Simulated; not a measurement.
**Relaxing ZnSe2**

These are results of DFT PBE, scalar-relativistic, plane waves, PAW, not measurements. Cutoff 420 eV, Γ-centred k mesh, Gaussian smearing, no spin polarisation in the final step.

The start puts ZnSe2 on the 2H molybdenite structure type (P6_3/mmc, No. 194), with Zn in place of Mo, Se in place of S, at a guessed volume.

```
CELL_PARAMETERS angstrom
3.34107 0.00000 0.00000
-1.67053 2.89345 0.00000
0.00000 0.00000 12.99537
ATOMIC_POSITIONS crystal
Zn 0.33333 0.66667 0.25000
Zn 0.66667 0.33333 0.75000
Se 0.33333 0.66667 0.62750
Se 0.66667 0.33333 0.12750
Se 0.33333 0.66667 0.87250
Se 0.66667 0.33333 0.37250
```

Cell and atoms relax at zero pressure; the relaxation can't lower the symmetry of the start. After a coarse first stage the cell is made exact in the group found at 0.06 Å.

Formation energies are uncorrected and refer to the elements' standard structures at the same level.

What does it relax into?

It keeps P6_3/mmc (No. 194), but not the shape of the type it started on. Conventional cell: a = 3.928 Å, c = 10.535 Å. Zn is coordinated by 6 Se at 2.63 Å; around Se lie 3 Zn at 2.63 Å and 1 Se at 2.65 Å.

```
Zn Se
1.0
     3.92802    0.00000    0.00000
    -1.96401    3.40177    0.00000
     0.00000    0.00000   10.53459
Zn Se
2 4
Direct
  0.33333 0.66667 0.25000
  0.66667 0.33333 0.75000
  0.33333 0.66667 0.62403
  0.66667 0.33333 0.12403
  0.33333 0.66667 0.87597
  0.66667 0.33333 0.37597
```

What are its volume, energy, density and gap?

The volume per atom is 23.5 Å³ and the density is 5.3 g/cm³. The energy over the elements is -0.06 eV/atom. The gap on the 12×12×4 mesh is 0 eV (a metal).

The final run used a 12×12×4 mesh on its 6-atom cell and 0.10 eV smearing. For metals, differences of a few meV/atom aren't resolved. No dispersion correction is applied, so the spacing between layers, chains or molecules is poorly fixed, and with it the volume and density. A structure relaxed within its symmetry needn't be a true minimum. The steps took about 4 core-minutes in all.